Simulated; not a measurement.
Nb, beta-Sn type: geometry optimisation

Method: DFT, r2SCAN, plane waves (500 eV) with PAW, scalar-relativistic. The PAW files were generated under PBE, with cores re-solved for the functional.

k-point mesh 13×13×9, Fermi-Dirac smearing 0.1 eV, no spin polarisation. Cell and atoms relax.

Starting structure:

```
Nb
1.0
    -2.58551    2.58551    1.41169
     2.58551   -2.58551    1.41169
     2.58551    2.58551   -1.41169
Nb
2
Direct
  0.00000 0.00000 0.00000
  0.75000 0.25000 0.50000
```

Question: The pressure at the start is 1.2 GPa. By how much does the volume change?

Answer: From 18.87 to 18.36 Å³ per atom, -2.7 %. The final cell has a = 2.743 Å, b = 5.415 Å, c = 9.891 Å.

The cell has left the beta-Sn structure type; it ends in C2/c.

Question: How much energy does the relaxation gain?

Answer: 451.9 meV per atom.

Path of the relaxation (the plane waves are chosen anew near the end, which can shift the energy a little):

```
step  E − E(final) (meV/atom)  V (Å³/atom)  P (GPa)  max force (eV/Å)
   0                   451.94       18.874     1.19             0.001
   1                   451.48       19.025    -0.01             0.000
   2                   451.47       19.024     0.00             0.000
   3                   444.33       19.027    -0.11             0.002
   4                   354.00       18.970    -1.01             0.005
   5                   221.68       18.781    -1.39             0.007
   6                   116.40       18.367     0.57             0.005
   7                    63.26       18.097     2.30             0.003
   8                    38.14       18.412    -0.74             0.004
   9                    15.45       18.235     0.83             0.004
  10                    12.14       18.189     0.94             0.015
  11                     9.31       18.340    -0.36             0.032
  12                     9.24       18.335    -0.31             0.023
  13                     9.07       18.282     0.17             0.006
  14                     9.07       18.300     0.00             0.000
  15                     1.01       18.300     0.56             0.000
  16                     0.09       18.363     0.01             0.021
  17                     0.05       18.361     0.03             0.002
  18                     0.05       18.363     0.01             0.000
  19                     0.00       18.363     0.01             0.000
```

The k-point mesh keeps fewer symmetry operations than the starting structure has, so the cell can leave it.

Run time: the r2SCAN relaxation behind this (2 atoms in its input) took 13 min on one thread of Intel Xeon Platinum 8259CL (Skylake/Cascade Lake). The command was `dft run input.yaml --threads 1 --pin off --max-ram 3584MiB --backend cpu --events-out ev --progress --plain --runs-dir out`. The host was shared with other jobs. The program was a development build.
